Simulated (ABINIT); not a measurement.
TiTe:

```
CELL_PARAMETERS angstrom
0.00000 3.31060 3.31060
3.31060 0.00000 3.31060
3.31060 3.31060 0.00000
ATOMIC_POSITIONS crystal
Ti 0.00000 0.00000 0.00000
Te 0.25000 0.25000 0.25000
```

The cell comes from a database or a generator and needn't be the stable form of this composition.

* Program: ABINIT 10.8.3 (patched build)
* Task: single point
* Functional: PBE
* Potentials or basis: JTH PAW PBE v2.0
* Cutoff: 408 eV
* k mesh: 7 × 7 × 7
* Occupations: fermi-dirac, width 0.05 eV
* Spin: no spin polarisation

On this cell: pressure -6.1 GPa; largest force zero by symmetry; band gap on the k mesh none (metal or under the smearing width).

The same run follows on a disturbed copy (atoms moved at random, drawn with an rms of 0.05 Å):

```
CELL_PARAMETERS angstrom
0.00000 3.31060 3.31060
3.31060 0.00000 3.31060
3.31060 3.31060 0.00000
ATOMIC_POSITIONS crystal
Ti 0.00225 0.99972 0.00133
Te 0.24334 0.24274 0.26456
```

Task: What does the disturbed cell give?

Result: The energy (extrapolated to zero smearing) moves by +3.3 meV/atom; pressure -6.1 GPa; largest force 0.230 eV/Å; band gap on the k mesh none (metal or under the smearing width).

Forces on the atoms (eV/Å):
```
Ti   0.088  0.067 -0.202
Te  -0.088 -0.067  0.202
```

Stress tensor (GPa, compression positive):
```
-6.08  0.56 -0.18
 0.56 -6.07 -0.24
-0.18 -0.24 -6.11
```

Cost: of two timed runs behind this (PBE single point; inputs of 2 atoms), the shorter needed 13 s of wall time and the longer 99 s, on one thread of Arm Neoverse V2. Launch command: `abinit run.abi > log 2>&1`. The hosts were shared, so the times are rough.
